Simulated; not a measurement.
Input and command of a plane-wave DFT calculation:

```yaml
crystal:
  lattice:
    - [3.707864117, -2.883e-07, 0.0]
    - [-1.8539318088, 3.2111046633, 0.0]
    - [0.0, 0.0, 9.0013998756]
  atoms:
    - { symbol: Zr, position: [0.0, 0.0, 0.0] }
    - { symbol: S, position: [0.6666666667, 0.3333333333, 0.1666666667] }
    - { symbol: Zr, position: [0.3333333333, 0.6666666667, 0.3333333333] }
    - { symbol: S, position: [0.0, 0.0, 0.5] }
    - { symbol: Zr, position: [0.6666666667, 0.3333333333, 0.6666666667] }
    - { symbol: S, position: [0.3333333333, 0.6666666667, 0.8333333333] }
basis:
  ecutwfc: 420
kpoints:
  mp_grid: { grid: [21, 21, 8] }
hamiltonian:
  xc: pbe
scf:
  occupations: { method: gaussian, width: 0.1 }
output:
  forces: true
  stress: true
  eigenvalues: true
```

```bash
dft run input.yaml --threads 1 --pin off --max-ram 2560MiB --backend cpu --events-out ev --progress --plain --runs-dir out
```

Processor: Intel(R) Xeon(R) Processor @ 2.50GHz (Skylake/Cascade Lake), 1 thread, on a host shared with other jobs.

Question: Estimate time, memory and problem size.

Answer: About 2.2 min on 1 thread of Intel(R) Xeon(R) Processor @ 2.50GHz (Skylake/Cascade Lake), on a shared host, peak memory 1 GiB. It solves 33 bands at 351 k points (the mesh reduced by the symmetry that the task leaves, which can be less than the crystal's) with about 2107 plane waves, in 6 SCF iterations.
